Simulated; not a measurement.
Input of a run:

input.yaml

```yaml
crystal:
  lattice:
    - [3.58633, 0.0, 0.0]
    - [0.0, 3.58633, 0.0]
    - [0.0, 0.0, 2.80932]
  atoms:
    - { symbol: Ti, position: [0.0, 0.0, 0.0] }
    - { symbol: As, position: [0.5, 0.5, 0.0] }
kpoints:
  mp_grid: { grid: [8, 8, 9] }
scf:
  occupations: { method: fermi_dirac, width: 0.05 }
hamiltonian:
  xc: pbe
  pseudopotentials: { kind: all_electron, lapw: { basis_error: 0.002 } }
output: {}
phonons:
  method: fd
  supercell: [1, 1, 1]
```

Potentials or basis: all-electron LAPW, scalar-relativistic.

Command:

```bash
$ dft run input.yaml --threads 1 --pin off --max-ram 3072MiB --backend cpu --events-out ev --progress --plain --runs-dir out
```

Q: What does it give for the highest phonon frequency at Γ?

A: 303 cm⁻¹.

Q: Estimate the most unstable mode.

A: 125i cm⁻¹.

Q: Predict the band gap on the k mesh.

A: None (metal or under the smearing width).

Phonon frequencies in cm⁻¹ (negative: imaginary):
```
              q point         frequencies
(0.000, 0.000, 0.000)  -125 0 0 0 303 303
```

Caveat: a metal's response needs a denser mesh; some modes are imaginary.

Timing: the PBE phonon run behind this needed 1.7 min of wall time on one thread of Arm Neoverse V2, with a peak memory of 0.48 GiB. The host was shared with other jobs. The program was a development build.
